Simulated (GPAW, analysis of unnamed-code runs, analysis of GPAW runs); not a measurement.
**Reproducing a measured local vibrational mode: Ga-H pair in Si (GPAW)**

How near does this set-up come to the measured local vibrational mode? Subject: Ga-H pair in Si. Set-up: PBE, plane waves 500 eV, 64-site cell, PBE lattice, k: the zone centre alone, anharmonic cut along the mode. The model is a cell of 64 host atoms with Ga put on another atom's site and H put in between. The frequencies come from force constants among the defect atom and its neighbours, with the masses of the isotopes named.

**The experiment.** Si-H stretch, 1H: 2171 cm⁻¹, by IR absorption (quoted in “Local vibrational modes of impurities in silicon”, 2008, M.D. McCluskey, quoting earlier work (1987)). The runs below try to reproduce this.

Main program and level: GPAW 26.7.0; GPAW plane-wave PAW DFT, PBE; relaxation of all atoms of a defect supercell.

## Step 1: The structure

The cell holds 65 atoms: 63 Si, 1 Ga and 1 H. Cell: a = 10.950 Å, b = 10.950 Å, c = 10.950 Å, α = 90.0°, β = 90.0°, γ = 90.0°. It derives from Si (space group Fd-3m). Nearest the centre at fractional (0.346, 0.346, 0.346): H65 at 0.56 Å, Ga8 at 1.02 Å, Si4 at 2.05 Å, Si42 at 2.60 Å, Si27 at 2.60 Å, Si49 at 2.62 Å, Si6 at 3.42 Å, Si7 at 3.42 Å.

The host's primitive cell comes from a first run (GPAW plane-wave PAW DFT, PBE; relaxation of cell and atoms of a defect-free cell): vectors of 3.871, 3.871 and 3.871 Å. That is 20.51 Å³ an atom, 2.4 % over the diffraction cell's volume. The supercell is built on it.

## Step 2: Relaxation, charge 0

Every later number rests on the structure around the defect, so the atoms are relaxed at the host's lattice first.

Contents of run.py:

```python
import numpy as np
from ase.io import read, write
from ase.parallel import parprint, world
from gpaw import GPAW, PW
from ase.optimize import BFGS

atoms = read('POSCAR')
calc = GPAW(mode=PW(500),
            xc='PBE',
            kpts={'size': (1, 1, 1), 'gamma': True},
            occupations={'name': 'fermi-dirac', 'width': 0.01},
            nbands=136,
            convergence={'density': 1e-05, 'forces': 0.001},
            maxiter=150,
            symmetry='off',
            txt='gpaw.txt')
atoms.calc = calc
opt = BFGS(atoms, trajectory='relax.traj', logfile='-')
done = opt.run(fmax=0.01, steps=80)
parprint('Converged:', done)
energy = atoms.get_potential_energy()
forces = atoms.get_forces()
parprint(f'Energy: {energy:.6f} eV, largest force {np.linalg.norm(forces, axis=1).max():.4f} eV/A')
calc.write('gs.gpw')
write('final.xyz', atoms)
for s in range(calc.get_number_of_spins()):
    parprint('Levels (eV), spin', s, calc.get_eigenvalues(kpt=0, spin=s)[-16:].round(3))
```

Contents of POSCAR:

```
Si Ga Si H 
 1.0000000000000000
    10.9496899409217718    0.0000000000000009    0.0000000000000000
    -0.0000000000000036   10.9496899409217754    0.0000000000000000
     0.0000000000000000    0.0000000000000009   10.9496899409217718
 Si  Ga  Si  H  
   7   1  56   1
Direct
 -0.0006412090721130  0.0009970887468890  0.2513895680193549
 -0.0008871489860686  0.2506430340537152 -0.0014614052140404
  0.2488757258265241 -0.0003354990707357  0.0013998859622740
  0.2374119483304722  0.2383145285072214  0.2376925544454817
  0.1233067171849899  0.1246600285657429  0.3744054880140682
  0.1252394433486621  0.3750831300998670  0.1268088642600114
  0.3760649220172609  0.1262176421208693  0.1258482468966974
  0.4001407970927429  0.3998411090018672  0.3990343549972282
  0.0014001085135265  0.0011567330593250  0.7498053216991279
  0.0002818259131310  0.2496325063321662  0.5017668494068679
  0.2490685237916534 -0.0001852728602216  0.5015602112773715
  0.2499088235366303  0.2516695724997668  0.7507351525958688
  0.1239192294362019  0.1238361953466015  0.8759020676205460
  0.1248019497129066  0.3733837298456198  0.6258274534951694
  0.3766001638853592  0.1250845408384290  0.6241233236014690
  0.3764558509372687  0.3741729466246022  0.8742701277330387
  0.0016519653730075  0.5004630413272998  0.2493732327104337
 -0.0008175008182296  0.7511135853097934  0.0011949285635951
  0.2484732761960033  0.5007945214457011 -0.0006116222127064
  0.2496346968165311  0.7509753977605830  0.2484995384642438
  0.1251122199921049  0.6262892553168274  0.3762889768280474
  0.1241072279204315  0.8736364929116774  0.1258246445742551
  0.3764363888670553  0.6261174438165362  0.1251560134896583
  0.3748413719480890  0.8737264642162964  0.3762996832305595
  0.0001121505715190  0.4989417611559176  0.7485154854383155
 -0.0007992979497997  0.7495526992547000  0.5015802777998020
  0.2488199563756189  0.4986079227929222  0.5000764769448858
  0.2503599608489988  0.7509470662412836  0.7515197792562112
  0.1266260066718761  0.6241703031761241  0.8750627584628590
  0.1239113464978027  0.8738580114613514  0.6240797134723237
  0.3750406380049944  0.6237852684549233  0.6236365456991219
  0.3735146690635882  0.8752993273367895  0.8760200136727643
  0.4985975605697740 -0.0000554924363773  0.2488311053303330
  0.4987977270831112  0.2491915312508849  0.0011122725095265
  0.7500007377156761  0.0004014516448187 -0.0017818719465367
  0.7500783493334400  0.2489157349251897  0.2514678091957203
  0.6246425131415738  0.1255765039930275  0.3733040994975882
  0.6261686941367138  0.3745731254150020  0.1236627772540229
  0.8762524229244637  0.1240420649968653  0.1259219710569617
  0.8764342834496781  0.3743624937112527  0.3740658429110246
  0.5016018171713930 -0.0007681722891294  0.7504246492470206
  0.4984618272114973  0.2507459686840613  0.5006432634518680
  0.7492656455689498 -0.0016694680205199  0.5000991508620055
  0.7488607261426421  0.2510414735860584  0.7490234654564728
  0.6239030103430280  0.1264566626254432  0.8751047887114684
  0.6256986458048102  0.3758112536359781  0.6264798633575943
  0.8767283056686834  0.1249633331549920  0.6244102133480625
  0.8755723123979546  0.3767296981854923  0.8748702449839832
  0.5005799961727242  0.5011655301789985  0.2512811632532212
  0.4999888619006949  0.7517745071564386  0.0004327066105522
  0.7501053221186206  0.4981767280309090  0.0000285991169089
  0.7507869045483151  0.7507640246750622  0.2485394246306317
  0.6252104168097528  0.6263873774438582  0.3738307517089036
  0.6247525498833704  0.8765497725341702  0.1240655448218241
  0.8759482566722624  0.6262286311047782  0.1259630726507384
  0.8731887425522231  0.8749843134976217  0.3747647716360396
  0.5015482813017211  0.4990370014206010  0.7501081302642929
  0.4998709914047175  0.7516346567574584  0.4991953339317008
  0.7517039629513343  0.5001222017574897  0.4993536171243766
  0.7492638447114033  0.7485316939016777  0.7507989894689170
  0.6237071097349352  0.6253361909180751  0.8737543506249186
  0.6257071550591176  0.8747337762744777  0.6266629161979324
  0.8740547221995246  0.6243597668988681  0.6235742429820014
  0.8739965291466059  0.8746311926234321  0.8735190344211331
  0.3163453388656133  0.3178212879719921  0.3152484950131484
```

Run with:

```
OMP_NUM_THREADS=1 mpirun -n 4 gpaw python run.py > stdout
```

Output:

```text
__  _  _
 | _ |_)|_||  |
 |__||  | ||/\| - 26.7.0

Input parameters:
  mode=PW(ecut=500.0),
  convergence={'density': 1e-05, 'forces': 0.001},
  kpts=MonkhorstPack(size=(1, 1, 1), gamma=True),
  maxiter=150,
  nbands=136,
  occupations=Occupations(name='fermi-dirac', width=0.01),
  symmetry=Symmetry(point_group=False, time_reversal=False),
  xc=XC(name='PBE')

Diagonalizing LCAO Hamiltonian
Converting LCAO to pw mode

                       Si           Si
              Si            Si
                   Si           Si
                Si Si        Si  Si
          Si            Si
           Si  Si    Si Si   Si   Si
            SSi          SSi
       Si        Si Si Si     Si    Si
              Si  Si        Si Si
         Si        SGaSi        Si
              SiSi         SiSi  Si
          SSi     H     Si
            Si       Si  Si  Si   Si
             SiSi         Si
       Si        Si Si        Si
                  Si           Si
         Si           Si
              Si           Si

Atoms  # Å, Bohr magnetons
|    | symbol |         x |         y |         z |    initial magnetic moments |
|----|--------|-----------|-----------|-----------|-----------------------------|
|  0 |     Si | -0.007021 |  0.010918 |  2.752638 | ( 0.0000,  0.0000,  0.0000) |
|  1 |     Si | -0.009714 |  2.744464 | -0.016002 | ( 0.0000,  0.0000,  0.0000) |
|  2 |     Si |  2.725112 | -0.003674 |  0.015328 | ( 0.0000,  0.0000,  0.0000) |
|  3 |     Si |  2.599587 |  2.609470 |  2.602660 | ( 0.0000,  0.0000,  0.0000) |
|  4 |     Si |  1.350170 |  1.364989 |  4.099624 | ( 0.0000,  0.0000,  0.0000) |
|  5 |     Si |  1.371333 |  4.107044 |  1.388518 | ( 0.0000,  0.0000,  0.0000) |
|  6 |     Si |  4.117794 |  1.382044 |  1.377999 | ( 0.0000,  0.0000,  0.0000) |
|  7 |     Ga |  4.381418 |  4.378136 |  4.369302 | ( 0.0000,  0.0000,  0.0000) |
|  8 |     Si |  0.015331 |  0.012666 |  8.210136 | ( 0.0000,  0.0000,  0.0000) |
|  9 |     Si |  0.003086 |  2.733399 |  5.494191 | ( 0.0000,  0.0000,  0.0000) |
| 10 |     Si |  2.727223 | -0.002029 |  5.491929 | ( 0.0000,  0.0000,  0.0000) |
| 11 |     Si |  2.736424 |  2.755704 |  8.220317 | ( 0.0000,  0.0000,  0.0000) |
| 12 |     Si |  1.356877 |  1.355968 |  9.590856 | ( 0.0000,  0.0000,  0.0000) |
| 13 |     Si |  1.366543 |  4.088436 |  6.852617 | ( 0.0000,  0.0000,  0.0000) |
| 14 |     Si |  4.123655 |  1.369637 |  6.833957 | ( 0.0000,  0.0000,  0.0000) |
| 15 |     Si |  4.122075 |  4.097078 |  9.572987 | ( 0.0000,  0.0000,  0.0000) |
| 16 |     Si |  0.018089 |  5.479915 |  2.730560 | ( 0.0000,  0.0000,  0.0000) |
[...]
| 64 |      H |  3.463883 |  3.480045 |  3.451873 | ( 0.0000,  0.0000,  0.0000) |

Unit cell  # Å
| periodic |         x |         y |         z |   lengths |    angles |
|----------|-----------|-----------|-----------|-----------|-----------|
|      yes | 10.949690 |  0.000000 |  0.000000 | 10.949690 | 90.000000 |
|      yes | -0.000000 | 10.949690 |  0.000000 | 10.949690 | 90.000000 |
|      yes |  0.000000 |  0.000000 | 10.949690 | 10.949690 | 90.000000 |

Number of symmetries: 1
Symmetry operations  # r_c * U_cc + t_c -> r_c
|   | kind |            matrix            |
|---|------|------------------------------|
| 0 |  E   |  1, 0, 0,  0, 1, 0,  0, 0, 1 |

BZ-sampling:
  Number of BZ points: 1
  Number of IBZ points: 1

  Monkhorst-Pack size: [1, 1, 1]
  Monkhorst-Pack shift: [0, 0, 0]

K-points  # in reciprocal-cell coordinates
|   |                                coordinates |     weight |
|---|--------------------------------------------|------------|
| 0 | (  0.00000000,   0.00000000,   0.00000000) | 1.00000000 |

Plane wave coefficients: 16686
Cutoff: 500.0 eV

Spin-components: 1 (collinear spins)
Bands:           136
Projectors:      323
Spin-degeneracy: 2
Datatype:        float64

Density:
  Valence electrons: 256.0
  Components: 1
  Grid points: [60 60 60]
  Charge: 0.0  # |e|

Potential:
  Grid points: [60 60 60]

species:
  Si:
    name:    Silicon
    Z:       14.0
    valence: 4
    core:    10
    charge:  0.0  # [|e|]
    compensation charges:
      type: gauss
      rc: 0.33  # [Å]
      lmax: 2
    cutoffs:
      filter: 1.86  # [Å]
      core: 2.06  # [Å]
    projectors
    | kind |    occ | energy [eV] | rcut [Å] |
    |------|--------|-------------|----------|
    |   3s |  2.000 |     -10.812 |    1.058 |
    |   3p |  2.000 |      -4.081 |    1.058 |
    |    s |        |      16.399 |    1.058 |
    |    p |        |      23.130 |    1.058 |
    |    d |        |       0.000 |    1.058 |

    Using partial waves for Si as LCAO basis

  Ga:
    name:    Gallium
    Z:       31.0
    valence: 3
    core:    28
    charge:  0.0  # [|e|]
    compensation charges:
      type: gauss
      rc: 0.37  # [Å]
      lmax: 2
    cutoffs:
      filter: 2.06  # [Å]
      core: 4.17  # [Å]
    projectors
    | kind |    occ | energy [eV] | rcut [Å] |
    |------|--------|-------------|----------|
    |   4s |  2.000 |      -8.945 |    1.164 |
    |   4p |  1.000 |      -2.580 |    1.164 |
    |    s |        |      18.266 |    1.164 |
    |    p |        |      24.631 |    1.164 |
    |    d |        |       0.000 |    1.164 |

    Using partial waves for Ga as LCAO basis

  H:
    name:    Hydrogen
    Z:       1.0
    valence: 1
    core:    0
    charge:  0.0  # [|e|]
    compensation charges:
      type: gauss
      rc: 0.15  # [Å]
      lmax: 2
    cutoffs:
      filter: 0.85  # [Å]
      core: 0.53  # [Å]
    projectors
    | kind |    occ | energy [eV] | rcut [Å] |
    |------|--------|-------------|----------|
    |   1s |  1.000 |      -6.494 |    0.476 |
    |    s |        |      20.717 |    0.476 |
    |    p |        |       0.000 |    0.476 |

    Using partial waves for H as LCAO basis

Reference energy: -549736.849455  # eV

eigensolver:
  PPCG
  Converge bands: occupied
  niter=2

density mixing:
  MSR1-Mixer
  Pratt-step length: 0.05
  Maximum mixing coefficient: 0.75
  Old densities: 10
  SVD Regularization: 0.005
  Good broyden scale: 1.0
  Trust region scale: 1.0
  Backstep threshold: 4.0
  History deletion threshold: 6.0
  Fourier metric: weight=20.0, sigma=0.015

occupation numbers:
  Fermi-Dirac:
    width: 0.0100  # eV

poisson solver:
  ecut: 4000.0  # eV

xc functional:
  name: PBE with 2 nearest neighbor stencil

Initialization done in: 3.768 s

convergence criteria:
- Maximum integral of absolute [dens]ity change: 1e-05 electrons / valence electron
- Maximum change in the atomic [forces] across last 2 cycles: 0.001 eV/Ang OR
[...]
Si Si        Si  Si
[...]
Si  Si    Si  Si  Si   Si
            SSi          SSi
       Si        Si Si Si     Si    Si
              Si  Si        Si Si
         Si        SGaSi        Si
              SiSi         SiSi  Si
          SSi    H      SSi
            Si       Si  Si  Si   Si
             SiSi         Si
       Si        Si Si        Si
[...]
Si           Si

Atoms  # Å, Bohr magnetons
|    | symbol |         x |         y |         z |    initial magnetic moments |
|----|--------|-----------|-----------|-----------|-----------------------------|
[...]
|  7 |     Ga |  4.423192 |  4.425509 |  4.425850 | ( 0.0000,  0.0000,  0.0000) |
[...]
| 64 |      H |  3.396322 |  3.415043 |  3.384107 | ( 0.0000,  0.0000,  0.0000) |

Unit cell  # Å
| periodic |         x |         y |         z |   lengths |    angles |
|----------|-----------|-----------|-----------|-----------|-----------|
|      yes | 10.949690 |  0.000000 |  0.000000 | 10.949690 | 90.000000 |
|      yes | -0.000000 | 10.949690 |  0.000000 | 10.949690 | 90.000000 |
|      yes |  0.000000 |  0.000000 | 10.949690 | 10.949690 | 90.000000 |

Initialization done in: 1.640 s

convergence criteria:
- Maximum integral of absolute [dens]ity change: 1e-05 electrons / valence electron
- Maximum change in the atomic [forces] across last 2 cycles: 0.001 eV/Ang OR
Maximum error relative to the maximum force is below inf
- Maximum [total energy] change in last 3 cyles: 0.0005 eV / valence electron
- Maximum integral of absolute [eigenst]ate change: 4e-08 eV^2 / valence electron
maximum number of iterations: 150

SCF iterations
|iter     | |      energy | eigst |  dens |force |
|---------|-|-------------|-------|-------|------|
|iter:   1| | -338.750966c| -6.51 |       |      |
|iter:   2| | -338.750964c| -8.07c| -4.13 |      |
|iter:   3| | -338.750959c| -7.26 | -4.18 |      |
|iter:   4| | -338.750958c| -7.79c| -4.65 |      |
|iter:   5| | -338.750958c| -8.21c| -4.90 |      |
|iter:   6| | -338.750958c| -8.85c| -5.20c|-2.31 |
|iter:   7| | -338.750958c| -9.19c| -5.63c|-3.92c|

Converged in 7 steps
SCF loop duration: 18.239 s (2.606 s/step)
Energy contributions relative to reference atoms: (reference = -549736.849455)

Energy contributions:
  Kinetic:         481.943412
  Coulomb:        -416.890762
  Zero:             -0.695774
  External:          0.000000
  Xc:             -403.107834
  Entropy:          -0.000000
  Spinorbit:         0.000000
  ----------------------------
  Free energy:    -338.750958
  Extrapolated:   -338.750958

dipole moment: (187.515562, 187.827267, 187.719657)  # |e|*Ang

Fermi level: 5.459
Eigenvalues  # (at kpt = [0.000, 0.000, 0.000])
| band index |      eig [eV] | occ [0-2] |
|------------|---------------|-----------|
[...]
|        ... |               |           |
[...]
Gap: 0.581 eV
Transition (v -> c):
  (s=0, k=0, n=127, [0.00, 0.00, 0.00]) -> (s=0, k=0, n=128, [0.00, 0.00, 0.00])
No difference between direct/indirect transitions

Forces  # eV/Ang
|        x |        y |        z |
|----------|----------|----------|
[...]
Si           Si
              Si            Si
                   Si           Si
                Si Si        Si  Si
          Si            Si
           Si  Si    Si  Si  Si   Si
            SSi          SSi
       Si        Si Si Si     Si    Si
              Si  Si        Si Si
         Si        SGaSi        Si
              SiSi         SiSi  Si
          SSi    H      SSi
            Si       Si  Si  Si   Si
             SiSi         Si
       Si        Si Si        Si
                  Si           Si
         Si           Si
              Si           Si

Atoms  # Å, Bohr magnetons
|    | symbol |         x |         y |         z |    initial magnetic moments |
|----|--------|-----------|-----------|-----------|-----------------------------|
[...]
|  7 |     Ga |  4.423198 |  4.425341 |  4.425849 | ( 0.0000,  0.0000,  0.0000) |
[...]
| 56 |     Si |  5.476519 |  5.477435 |  8.210314 | ( 0.0000,  0.0000,  0.0000) |
| 57 |     Si |  5.476847 |  8.210568 |  5.477436 | ( 0.0000,  0.0000,  0.0000) |
| 58 |     Si |  8.210583 |  5.477837 |  5.476983 | ( 0.0000,  0.0000,  0.0000) |
| 59 |     Si |  8.212548 |  8.212924 |  8.213479 | ( 0.0000,  0.0000,  0.0000) |
| 60 |     Si |  6.842493 |  6.843765 |  9.581596 | ( 0.0000,  0.0000,  0.0000) |
| 61 |     Si |  6.842685 |  9.581070 |  6.844300 | ( 0.0000,  0.0000,  0.0000) |
| 62 |     Si |  9.581205 |  6.843966 |  6.843707 | ( 0.0000,  0.0000,  0.0000) |
| 63 |     Si |  9.581909 |  9.582204 |  9.582232 | ( 0.0000,  0.0000,  0.0000) |
| 64 |      H |  3.396233 |  3.415047 |  3.383866 | ( 0.0000,  0.0000,  0.0000) |

Unit cell  # Å
| periodic |         x |         y |         z |   lengths |    angles |
|----------|-----------|-----------|-----------|-----------|-----------|
|      yes | 10.949690 |  0.000000 |  0.000000 | 10.949690 | 90.000000 |
|      yes | -0.000000 | 10.949690 |  0.000000 | 10.949690 | 90.000000 |
|      yes |  0.000000 |  0.000000 | 10.949690 | 10.949690 | 90.000000 |

Initialization done in: 1.623 s

convergence criteria:
- Maximum integral of absolute [dens]ity change: 1e-05 electrons / valence electron
- Maximum change in the atomic [forces] across last 2 cycles: 0.001 eV/Ang OR
Maximum error relative to the maximum force is below inf
- Maximum [total energy] change in last 3 cyles: 0.0005 eV / valence electron
- Maximum integral of absolute [eigenst]ate change: 4e-08 eV^2 / valence electron
maximum number of iterations: 150

SCF iterations
|iter     | |      energy | eigst |  dens |force |
|---------|-|-------------|-------|-------|------|
|iter:   1| | -338.750983c| -6.71 |       |      |
|iter:   2| | -338.750982c| -7.46c| -4.25 |      |
|iter:   3| | -338.750979c| -7.43c| -4.29 |      |
|iter:   4| | -338.750979c| -7.76c| -4.72 |      |
|iter:   5| | -338.750979c| -8.03c| -4.94 |      |
|iter:   6| | -338.750979c| -8.79c| -5.21c|-1.97 |
|iter:   7| | -338.750979c| -9.05c| -5.61c|-3.73c|

Converged in 7 steps
SCF loop duration: 17.086 s (2.441 s/step)
Energy contributions relative to reference atoms: (reference = -549736.849455)

Energy contributions:
  Kinetic:         481.949987
  Coulomb:        -416.895415
  Zero:             -0.695784
  External:          0.000000
  Xc:             -403.109767
  Entropy:          -0.000000
  Spinorbit:         0.000000
  ----------------------------
  Free energy:    -338.750979
  Extrapolated:   -338.750979

dipole moment: (187.512389, 187.827783, 187.713204)  # |e|*Ang

Fermi level: 5.459
Eigenvalues  # (at kpt = [0.000, 0.000, 0.000])
| band index |      eig [eV] | occ [0-2] |
|------------|---------------|-----------|
[...]
|        ... |               |           |
[...]
|        128 |         5.762 |     0.000 |
|        129 |         5.775 |     0.000 |
|        130 |         5.884 |     0.000 |
|        131 |         5.885 |     0.000 |
|        132 |         5.908 |     0.000 |
|        133 |         5.908 |     0.000 |
|        134 |         6.173 |     0.000 |
|        135 |         6.248 |     0.000 |

Gap: 0.581 eV
Transition (v -> c):
  (s=0, k=0, n=127, [0.00, 0.00, 0.00]) -> (s=0, k=0, n=128, [0.00, 0.00, 0.00])
No difference between direct/indirect transitions

Forces  # eV/Ang
|        x |        y |        z |
|----------|----------|----------|
[...]
|  0.00085 | -0.00141 |  0.00078 |  # Si  57
| -0.00135 |  0.00067 |  0.00077 |  # Si  58
|  0.00297 |  0.00295 |  0.00215 |  # Si  59
|  0.00204 |  0.00140 | -0.00055 |  # Si  60
|  0.00222 |  0.00122 |  0.00234 |  # Si  61
| -0.00148 |  0.00187 |  0.00226 |  # Si  62
| -0.00248 | -0.00046 | -0.00039 |  # Si  63
| -0.00172 |  0.00031 | -0.00435 |  # H   64

# Writing to gs.gpw (mode='')
```

Run time: 11 min. Hardware: 4 MPI ranks of Arm Neoverse V1, shared host; peak memory 1.7 GiB; 43 min of CPU time.

[end of part 1 of 3]

[Logs are printed without paths, hosts, clocks, repeated set-up lines and the standing remarks that a program may print on its own settings, such as how far it seeks lower states.]

[Hosts, paths, dates, database ids (printed as entryN), source tags and the programs' standing remarks are cut or masked in the printed files.]

[For some hosts the program warned that the k-mesh of the response run may be too coarse for force constants and the static dielectric constant; such warnings are not shown here.]
